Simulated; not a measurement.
BeTe (zincblende), relaxed with r2SCAN. The symmetry is F-43m (No. 216, cubic); a = 5.657 Å in the conventional setting, 22.63 Å³ an atom. Be has 4 Te at 2.45 Å; Te has 4 Be at 2.45 Å.

The axes x, y and z are those of this cell:
```
Be Te
1.0
     0.00000    2.82862    2.82862
     2.82862    0.00000    2.82862
     2.82862    2.82862    0.00000
Be Te
1 1
Direct
  0.00000 0.00000 0.00000
  0.25000 0.25000 0.25000
```

Unstrained: With PBE the valence top lies at Γ and the conduction bottom at X, 2.020 eV higher; the smallest vertical gap, at Γ, is 3.639 eV. With r2SCAN the valence top lies at Γ and the conduction bottom at X, 2.375 eV higher; the smallest vertical gap, at Γ, is 4.040 eV. The HSE06 gap is indirect, 2.695 eV (Γ to X), below the direct gap of 4.482 eV at Γ. Meshes: PBE 8×8×8, r2SCAN 8×8×8, HSE06 6×6×6. Strains are changes of length per length, and xy shears are angles. After each strain the atoms were relaxed again with r2SCAN within the symmetry that the strain leaves, so tilts or polar shifts that break it weren't tested; points keep the names that they have in the unstrained zone. (Simulation; spin polarisation is off.)

(1) Apply xy shear, engineering strain (angle) -1.23 %. How far does the gap move, against the unstrained cell?

(2) Apply uniaxial -0.58 % along [111], other directions held. How far does the gap move, against the unstrained cell?

(3) One strain changed the r2SCAN stress by xx -1.16, yy -1.16, zz +0.04 GPa (compression positive) and the gap by -0.121 eV (PBE), -0.129 eV (r2SCAN), -0.127 eV (HSE06). Which kind of strain was it, and roughly how large?

## Answers

(1) PBE: the gap goes from 2.020 to 1.965 eV (-0.055 eV); with r2SCAN the top three valence levels at Γ, degenerate before, become 1+1+1 from the top over 96 meV. r2SCAN: the gap goes from 2.375 to 2.315 eV (-0.060 eV). HSE06: the gap goes from 2.695 to 2.636 eV (-0.059 eV). The r2SCAN energy rises by 0.6 meV an atom.

(2) PBE: the gap goes from 2.020 to 1.977 eV (-0.043 eV); with r2SCAN the top three valence levels at Γ, degenerate before, become 1+2 from the top over 46 meV. r2SCAN: the gap goes from 2.375 to 2.330 eV (-0.045 eV). HSE06: the gap goes from 2.695 to 2.649 eV (-0.046 eV). The r2SCAN energy rises by 0.3 meV an atom.

(3) Epitaxial +1.11 % in the xy plane, free normal strain -0.89 %. The pattern of the stress gives the kind; the size needs the stiffness, so it is an estimate.

Spin-orbit coupling is left out, which matters wherever the heavy atoms make up the band edges.

The meshes of the hybrids are coarse, so their gaps aren't converged to the digits shown.

The splittings at Γ are without spin-orbit coupling, which regroups them where it is of like size or larger.

Wall times with 2 atoms in the input: PBE single point (4 runs), 1 to 1.6 s each; r2SCAN single point (4 runs), 1.7 to 2.8 s each; HSE06 single point (4 runs), 22 to 55 s each. They ran on 4 threads of Arm Neoverse N1 (where recorded). Launch command of the longest: `dft run input.yaml --threads 4 --pin off --max-ram 4608MiB --backend cpu --events-out ev --progress --plain --runs-dir out`. This isn't a like-for-like benchmark. Some hosts were shared, so the times are rough. The program was a development build.
